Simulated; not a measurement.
Charge transition levels of an added N started as a split pair with a N atom in β-Si3N4 (first site at 0.665, 0.515, 0.417 in fractions of the cell)

Supercell of 169 atoms (a = 15.249 Å, b = 15.249 Å, c = 8.731 Å, α = 90.00°, β = 90.00°, γ = 120.00°), the single k point (¼, ¼, ¼) without its symmetry partners, the program with PAW and plane waves, without spin–orbit coupling. Each charge state was relaxed with PBEsol; other functionals are single points on PBEsol atoms; where several starts ran, each row takes the lowest. The valence top and gap of the host come from its small cell on a dense mesh, with the band extrema sought between the mesh points, lined up by the mean potential. Energies hold the monopole and alignment terms (assumed dielectric constant 8) and put the Fermi level at the host's valence top.

PBEsol (host gap 4.19 eV):

```csv
charge,energy less that of q = 0 (eV),moment (μB),nearest atoms to the placed atom or the middle of the vacant sites (Å)
0,0.000,1.0,"N 1.52, Si 1.78, Si 1.78, Si 1.90"
−1,1.041,0 (no spin),"N 1.63, Si 1.71, Si 1.83, Si 1.91"
−2,4.103,1.0,"Si 1.70, Si 1.83, Si 1.85, N 2.17"
```

Question: Where do the PBEsol transition levels lie? A level (q/q′) is [E(q′) − E(q)]/(q − q′).

Answer: Among the charges computed, from the valence top: (0/−1) at 1.04 eV; (−1/−2) at 3.06 eV.

Question: With a host gap of 5.76 eV, estimate where HSE06 puts the levels of the charges 0, −1, −2.

Answer: Among the charges computed, from the valence top: (0/−1) at 2.08 eV; (−1/−2) at 4.06 eV.

HSE06 (host gap 5.76 eV):

```csv
charge,energy less that of q = 0 (eV),moment (μB),nearest atoms to the placed atom or the middle of the vacant sites (Å)
0,0.000,1.0,"N 1.52, Si 1.78, Si 1.78, Si 1.90"
−1,2.078,0 (no spin),"N 1.63, Si 1.71, Si 1.83, Si 1.91"
−2,6.140,1.0,"Si 1.70, Si 1.83, Si 1.85, N 2.17"
```

Question: By HSE06 the formation energies against the elements at the valence top are 5.44 eV (q = 0), 7.52 eV (q = −1), 11.58 eV (q = −2). Which of these states is stable with the Fermi level 1.44 eV above the valence top?

Answer: E(q) + q·E_F gives 5.44 eV (q = 0), 6.08 eV (q = −1), 8.70 eV (q = −2), so q = 0 (charges beyond the list could lie lower).

Each state relaxed from few starts and may have missed a lower structure; the structure can change with the charge, also beyond the atoms listed.

The added nitrogen behaves as a deep acceptor in both functionals, with (0/−1) in the lower part of the gap and (−1/−2) in the upper part, so the singly negative state has a wide range of stability among the charges computed. The N–N distance shows where the electrons go: it grows from 1.52 Å to 1.63 Å and then to 2.17 Å, as expected when N–N antibonding orbitals fill. The first electron leaves a stretched bond, while the second probably enters the σ* orbital and largely breaks it, turning the pair towards two separate nitride-like ions. This relaxation lowers the cost of the second electron, yet not enough to overcome the repulsion and make the singly negative state unstable. HSE06 raises both levels by similar amounts relative to the valence top, probably in large part because it lowers that band edge, and so leaves their separation almost unchanged. Whether the singly negative pair prefers a singlet to a triplet remains untested.

Wall time of the runs, where recorded: PBEsol single point (4 runs, 2 to 168 atoms), 2.1 to 51 s each on 7 to 8 threads, plus one NVIDIA GB300 GPU for 2 of the runs; PBEsol relaxation (3 runs, 169 atoms), 18 to 32 s each on one NVIDIA GB200 GPU, with 8 threads; HSE06 single point (6 runs, 2 to 169 atoms), 33 s to 28 min each on 2 to 8 threads, plus one NVIDIA GB200 or GB300 GPU for 4 of the runs. They ran on 2 to 8 threads of Arm Neoverse V2 (where recorded), plus one NVIDIA GB200 or GB300 GPU for 9 of the runs. This isn't a like-for-like benchmark. Some machines were shared with other jobs. The program was a development build.
